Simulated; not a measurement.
Single point with r2SCAN, no spin polarisation. Cutoff 500 eV, PAW datasets, 3×3×4 Γ-centred k mesh, tetrahedron filling.

Computed maps in the lattice plane spanned by a (left to right, 8.04 Å, 24 points from zero) and c (bottom to top, 4.47 Å, 14 points from zero), 91° apart, at height 0.008 along b. The fields are smooth PAW ones with compensation charges, not the true ones near nuclei.

Valence density. Digits on a logarithmic scale: 0 up to 0.03 e/Å³, each further digit a factor of 1.6, 9 from 1.3 e/Å³ up:
```
999753222358999997445899
999643222246899986445799
997543322235788764345689
765443332233455543334567
554444443333333322334555
444348994333222222334444
433369997333222222334444
433379997333222222333444
444359995333332222333444
544444543333445433233445
665443333334677764333456
987543333346899985334579
999643322357999997445799
999753322358999997545799
```

ELF. Ten even steps from '0' (0.00) to '9' (0.86):
```
975334541039931697124467
765344442027998995134356
543345442103799961135445
333442112210134310145544
445410000231000001345555
444203540143110113444444
344024342044211124444322
344024242044211123444322
445104540142100002344444
444400100331112210134444
333452124312589851024443
543356665216999994124334
664345653139963797124456
875334542149910398124467
```

**Question.** The cell is La$_{3}$Mg$_{2}$TaAu$_{3}$. Which atoms lie within 0.2 Å of this plane, and where (fractions of a and c)?

**Answer.** La at (0.58, 0.99), Mg at (0.24, 0.46), Au at (1.00, 0.96). The whole cell:
```
CELL_PARAMETERS angstrom
8.04117 -0.07642 -0.06475
-4.08676 6.89659 -0.05315
-0.03533 -0.05389 4.47015
ATOMIC_POSITIONS crystal
La 0.57795 0.00796 0.98945
La 0.39243 0.42408 0.99765
La 0.02892 0.61759 0.02739
Mg 0.24010 0.98749 0.45778
Ta 0.79608 0.78647 0.49923
Mg 0.99340 0.25100 0.54722
Au 0.34516 0.67671 0.52577
Au 0.66931 0.34329 0.52581
Au 0.99584 0.00661 0.95561
```

Origin: a cell with a point defect, so it need not be a known compound. Caveats: empty levels are not fully converged; many states at the Fermi level without spin polarisation, so a magnetic state may lie lower; the k mesh is coarse if the cell is a metal; f levels without a U or exact exchange are poorly placed.

Cost: the run behind this (9 atoms in its input) took 23 s of wall time on 2 threads (processor not recorded). The program was a development build.
